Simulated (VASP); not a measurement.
Crystal: CeN.

```
Ce N
1.0
     0.00000    2.50550    2.50550
     2.50550    0.00000    2.50550
     2.50550    2.50550    0.00000
Ce N
1 1
Direct
  0.50000 0.50000 0.50000
  0.00000 0.00000 0.00000
```

The cell was built by a generator and isn't the measured one.

```yaml
Program: VASP 6.6.1
Task: relaxation of cell and atoms
Functional: LDA
Potentials_or_basis: VASP PAW LDA potentials, release 64 (Ce, N)
Cutoff: 600 eV
k_mesh: 7 × 7 × 7
Occupations: fermi-dirac, width 0.05 eV
Spin: collinear spin, ferromagnetic start
Starting_moments: "[1.0, 0.0] μB"
Hubbard_terms: Ce f U = 8 eV
```

At the start: pressure -3.7 GPa; volume 15.73 Å³/atom.

Problem. Where does the relaxation end?

Solution. Over 3 steps the energy falls by 3.6 meV/atom and the volume is 15.43 Å³/atom (-1.9 %); space group Fm-3m (No. 225, to 0.05 Å); moment 0.00 μB per cell.

Step by step:
| step | energy change (eV) | largest force (eV/Å) | pressure (GPa) | volume (Å³) |
| --- | --- | --- | --- | --- |
| 1 | 0.0000 | 0.0000 | -3.72 | 31.46 |
| 2 | 0.0159 | 0.0000 | 7.41 | 29.83 |
| 3 | -0.0072 | 0.0000 | -0.05 | 30.86 |

Final structure:
```xyz
2
Lattice="0.0000 2.4896 2.4896 2.4896 0.0000 2.4896 2.4896 2.4896 0.0000" Properties=species:S:1:pos:R:3 pbc="T T T"
Ce    2.4896    2.4896    2.4896
N     0.0000    0.0000    0.0000
```

Caveat: the magnetic or orbital state may not be the lowest.

Timing: the LDA+U cell relaxation behind this (2 atoms in its input) took 45 s (wall time) on one MPI rank of Intel Xeon 6975P-C (Granite Rapids). Command: `mpirun -np 1 vasp_std > vasp.out`. The host was shared with other jobs.
